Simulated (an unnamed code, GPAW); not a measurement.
Cu₂O: PBE in single-zeta orbitals, run from Python

These are simulated results from GPAW 26.7.0, not measurements. The cell was built from a prototype and was relaxed with r2SCAN in plane waves (unnamed code). Not every such cell is a known phase. All runs are without spin polarisation.

It is cubic, Fm-3m (No. 225); conventional cell a = 5.093 Å, 11.01 Å³ an atom. O is surrounded by 8 Cu at 2.21 Å; Cu is surrounded by 4 O at 2.21 Å.

The basis is minimal: single zeta, one radial function for each shell that the log's basis lists. It describes the filled bands fairly and the empty ones poorly.

The script, run.py:

```python
import json
from ase import Atoms
from gpaw import GPAW, PW, FermiDirac

atoms = Atoms(['O', 'Cu', 'Cu'],
              cell=[[0.0, 2.54628293, 2.54628293], [2.54628293, 0.0, 2.54628293], [2.54628293, 2.54628293, 0.0]],
              scaled_positions=[[0.0, 0.0, 0.0], [0.25, 0.25, 0.25], [0.75, 0.75, 0.75]],
              pbc=True)
calc = GPAW(mode='lcao', basis='sz(dzp)', h=0.2, xc='PBE', kpts={'size': (6, 6, 6), 'gamma': True},
            occupations=FermiDirac(0.02), maxiter=100, legacy_gpaw=True, txt='gpaw.txt')
atoms.calc = calc
res = {'energy': atoms.get_potential_energy(force_consistent=True)}
res['electrons'] = calc.get_number_of_electrons()
res['k'] = calc.get_ibz_k_points().tolist()
res['levels'] = [calc.get_eigenvalues(kpt=i).tolist() for i in range(len(res['k']))]
points = [[0.0, 0.0, 0.0], [0.5, 0.0, 0.5], [0.625, 0.25, 0.625], [0.375, 0.375, 0.75], [0.5, 0.5, 0.5], [0.5, 0.25, 0.75], [0.2, 0.0, 0.2]]
bands = calc.fixed_density(kpts=points, symmetry='off', txt='bands.txt')
res['points'] = [bands.get_eigenvalues(kpt=i).tolist() for i in range(len(points))]
json.dump(res, open('results.json', 'w'))
print('free energy (eV):', round(res['energy'], 5))
```

Command: `python run.py`.

The log gpaw.txt, trimmed of paths, versions and times, then the last line on the terminal. An iter line gives the energy in eV and the logarithms of the changes of orbitals (plane waves alone) and density (c: converged):

```
___ ___ ___ _ _ _
 |   |   |_  | | | |

 | | | | | . | | | |

 |__ |  _|___|_____|  26.7.0
 |___|_|

Input parameters:
  basis: sz(dzp)
  h: 0.2
  kpts: {gamma: True,
         size: (6, 6, 6)}
  maxiter: 100
  mode: lcao
  occupations: {fixmagmom: False,
                name: fermi-dirac,
                width: 0.02}
  xc: PBE

System changes: positions, numbers, cell, pbc, initial_charges, initial_magmoms

Initialize ...

species:
  O:
    name:    Oxygen
    Z:       8.0
    valence: 6
    core:    2
    charge:  0.0  # [|e|]
    compensation charges:
      type: gauss
      rc: 0.21  # [Å]
      lmax: 2
    cutoffs:
      filter: 1.17  # [Å]
      core: 0.83  # [Å]
    projectors
    | kind |    occ | energy [eV] | rcut [Å] |

    |------|--------|-------------|----------|

    |   2s |  2.000 |     -23.961 |    0.688 |

    |   2p |  4.000 |      -9.029 |    0.598 |

    |    s |        |       3.251 |    0.688 |

    |    p |        |      18.182 |    0.598 |

    |    d |        |       0.000 |    0.619 |

    LCAO basis set for O:
      Name: sz(dzp)
      Number of radial functions: 2
      Number of spherical harmonics: 4
        l=0, rc=4.3438 Bohr: 2s-sz confined orbital
        l=1, rc=5.3906 Bohr: 2p-sz confined orbital
      Number of RI-basis functions 0

  Cu:
    name:    Copper
    Z:       29.0
    valence: 11
    core:    18
    charge:  0.0  # [|e|]
    compensation charges:
      type: gauss
      rc: 0.33  # [Å]
      lmax: 2
    cutoffs:
      filter: 2.06  # [Å]
      core: 2.43  # [Å]
    projectors
    | kind |    occ | energy [eV] | rcut [Å] |

    |------|--------|-------------|----------|

    |   4s |  1.000 |      -4.609 |    1.164 |

    |   4p |  0.000 |      -0.698 |    1.164 |

    |   3d | 10.000 |      -5.039 |    1.058 |

    |    s |        |      22.603 |    1.164 |

    |    p |        |      26.513 |    1.164 |

    |    d |        |      22.172 |    1.058 |

    LCAO basis set for Cu:
      Name: sz(dzp)
      Number of radial functions: 2
      Number of spherical harmonics: 6
        l=0, rc=8.9688 Bohr: 4s-sz confined orbital
        l=2, rc=5.1719 Bohr: 3d-sz confined orbital
      Number of RI-basis functions 0

Reference energy: -92083.755983  # eV

Spin-paired calculation

Convergence criteria:
 Maximum [total energy] change in last 3 cyles: 0.0005 eV / valence electron
 Maximum integral of absolute [dens]ity change: 0.0001 electrons / valence electron
 Maximum integral of absolute [eigenst]ate change: 4e-08 eV^2 / valence electron
 Maximum number of scf [iter]ations: 100
 (Square brackets indicate name in SCF output, whereas a 'c' in
 the SCF output indicates the quantity has converged.)

Symmetries present (total): 48

  ( 1  0  0)  ( 1  0  0)  ( 1  0  0)  ( 1  0  0)  ( 1  0 -1)  ( 1  0 -1)
  ( 1  0 -1)  ( 1 -1  0)  ( 0  1  0)  ( 0  0  1)  ( 1  0  0)  ( 1 -1  0)
  ( 1 -1  0)  ( 1  0 -1)  ( 0  0  1)  ( 0  1  0)  ( 1 -1  0)  ( 1  0  0)

  ( 1  0 -1)  ( 1  0 -1)  ( 1 -1  0)  ( 1 -1  0)  ( 1 -1  0)  ( 1 -1  0)
  ( 0  1 -1)  ( 0  0 -1)  ( 1  0  0)  ( 1  0 -1)  ( 0 -1  1)  ( 0 -1  0)
  ( 0  0 -1)  ( 0  1 -1)  ( 1  0 -1)  ( 1  0  0)  ( 0 -1  0)  ( 0 -1  1)

  ( 0  1  0)  ( 0  1  0)  ( 0  1  0)  ( 0  1  0)  ( 0  1 -1)  ( 0  1 -1)
  ( 1  0  0)  ( 0  1 -1)  ( 0  0  1)  (-1  1  0)  ( 1  0 -1)  ( 0  1  0)
  ( 0  0  1)  (-1  1  0)  ( 1  0  0)  ( 0  1 -1)  ( 0  0 -1)  (-1  1  0)

  ( 0  1 -1)  ( 0  1 -1)  ( 0  0  1)  ( 0  0  1)  ( 0  0  1)  ( 0  0  1)
  ( 0  0 -1)  (-1  1  0)  ( 1  0  0)  ( 0  1  0)  ( 0 -1  1)  (-1  0  1)
  ( 1  0 -1)  ( 0  1  0)  ( 0  1  0)  ( 1  0  0)  (-1  0  1)  ( 0 -1  1)

  ( 0  0 -1)  ( 0  0 -1)  ( 0  0 -1)  ( 0  0 -1)  ( 0 -1  1)  ( 0 -1  1)
  ( 1  0 -1)  ( 0  1 -1)  ( 0 -1  0)  (-1  0  0)  ( 1 -1  0)  ( 0  0  1)
  ( 0  1 -1)  ( 1  0 -1)  (-1  0  0)  ( 0 -1  0)  ( 0 -1  0)  (-1  0  1)

  ( 0 -1  1)  ( 0 -1  1)  ( 0 -1  0)  ( 0 -1  0)  ( 0 -1  0)  ( 0 -1  0)
  ( 0 -1  0)  (-1  0  1)  ( 1 -1  0)  ( 0  0 -1)  ( 0 -1  1)  (-1  0  0)
  ( 1 -1  0)  ( 0  0  1)  ( 0 -1  1)  (-1  0  0)  ( 1 -1  0)  ( 0  0 -1)

  (-1  1  0)  (-1  1  0)  (-1  1  0)  (-1  1  0)  (-1  0  1)  (-1  0  1)
  ( 0  1  0)  ( 0  1 -1)  (-1  0  1)  (-1  0  0)  ( 0  0  1)  ( 0 -1  1)
  ( 0  1 -1)  ( 0  1  0)  (-1  0  0)  (-1  0  1)  ( 0 -1  1)  ( 0  0  1)

  (-1  0  1)  (-1  0  1)  (-1  0  0)  (-1  0  0)  (-1  0  0)  (-1  0  0)
  (-1  1  0)  (-1  0  0)  ( 0  0 -1)  ( 0 -1  0)  (-1  1  0)  (-1  0  1)
  (-1  0  0)  (-1  1  0)  ( 0 -1  0)  ( 0  0 -1)  (-1  0  1)  (-1  1  0)

216 k-points: 6 x 6 x 6 Monkhorst-Pack grid + [1/12,1/12,1/12]
16 k-points in the irreducible part of the Brillouin zone
       k-points in crystal coordinates                weights
   0:     0.00000000    0.00000000    0.00000000          1/216
   1:     0.16666667    0.16666667    0.00000000          6/216
   2:     0.16666667    0.16666667    0.16666667          8/216
   3:     0.33333333    0.16666667    0.16666667         12/216
   4:     0.33333333    0.33333333   -0.33333333         12/216
   5:     0.33333333    0.33333333    0.00000000          6/216
   6:     0.33333333    0.33333333    0.16666667         24/216
   7:     0.33333333    0.33333333    0.33333333          8/216
   8:     0.50000000    0.33333333   -0.33333333         24/216
   9:     0.50000000    0.33333333   -0.16666667         12/216
          ...
  15:     0.50000000    0.50000000    0.50000000          4/216

Wave functions: LCAO
  Diagonalizer: Serial LAPACK
  Atomic Correction: dense with blas
  Data-type: complex

Occupation numbers: Fermi-Dirac:
  width: 0.0200  # eV

Eigensolver
   LCAO using direct dense diagonalizer

Densities:
  Coarse grid: 16*16*16 grid
  Fine grid: 32*32*32 grid
  Total Charge: 0.000000

Density mixing:
  Method: separate
  Backend: msr1
  Linear mixing parameter: 0.05
  old densities: 10
  Width of damping distribution: 1.1
  Damping of long wavelength oscillations: 20

Hamiltonian:
  XC and Coulomb potentials evaluated on a 32*32*32 grid
  Using the PBE Exchange-Correlation functional
  Interpolation: tri-quintic (5. degree polynomial)
  Poisson solver: FastPoissonSolver using
    Stencil: 12*3+1=37 point O(h^6) finite-difference Laplacian
    FFT axes: [np.int64(0), np.int64(1), np.int64(2)]
    FST axes: []

XC parameters: PBE with 2 nearest neighbor stencil

Total number of cores used: 1

Number of atoms: 3
Number of atomic orbitals: 16
Number of bands in calculation: 16
Number of valence electrons: 28
Bands to converge: occupied
Positions:
   0 O      0.000000    0.000000    0.000000    ( 0.0000,  0.0000,  0.0000)
   1 Cu     1.273141    1.273141    1.273141    ( 0.0000,  0.0000,  0.0000)
   2 Cu     3.819424    3.819424    3.819424    ( 0.0000,  0.0000,  0.0000)

Unit cell:
           periodic     x           y           z      points  spacing
  1. axis:    yes    0.000000    2.546283    2.546283    16     0.1838
  2. axis:    yes    2.546283    0.000000    2.546283    16     0.1838
  3. axis:    yes    2.546283    2.546283    0.000000    16     0.1838

  Lengths:   3.600988   3.600988   3.600988
  Angles:   60.000000  60.000000  60.000000

Effective grid spacing dv^(1/3) = 0.2005

iter:   1    -8.462410        c
iter:   2    -7.868755        c -1.32
iter:   3    -6.952912        c -1.38
iter:   4    -6.905549        c -2.04
iter:   5    -6.893775        c -2.40
iter:   6    -6.892143c       c -2.79
iter:   7    -6.891855c       c -3.14
iter:   8    -6.891854c       c -4.38c

Converged after 8 iterations.

Energy contributions relative to reference atoms: (reference = -92083.755983)

Kinetic:       +111.708112
Potential:      -96.870916
External:        +0.000000
XC:             -22.417484
Entropy (-ST):   -0.007315
Local:           +0.692093
SIC:             +0.000000
--------------------------
Free energy:     -6.895512
Extrapolated:    -6.891854

Showing only first 2 kpts
 Kpt  Band  Eigenvalues  Occupancy
  0    12      8.82978    0.54191
  0    13      8.82978    0.54191
  0    14      8.85328    0.20588
  0    15     22.77843    0.00000

  1    12      8.76239    1.83052
  1    13      8.76710    1.79025
  1    14      8.78945    1.47252
  1    15     17.64411    0.00000

Fermi level: 8.80998

No gap
No difference between direct/indirect transitions

free energy (eV): -6.89551
```

The gap in the log is over the mesh alone; results.json adds the listed points. PBE in single-zeta orbitals gives no gap (an overlap of 0.04 eV at the points read). On the same cell, plane-wave PBE (unnamed code, 8×8×8 k points and the special points) gives no gap (an overlap of 0.17 eV at the points read) and r2SCAN no gap (an overlap of 0.13 eV at the points read); on shared hosts these took about 3.5 and 9.3 core-seconds on the 3-atom cell.
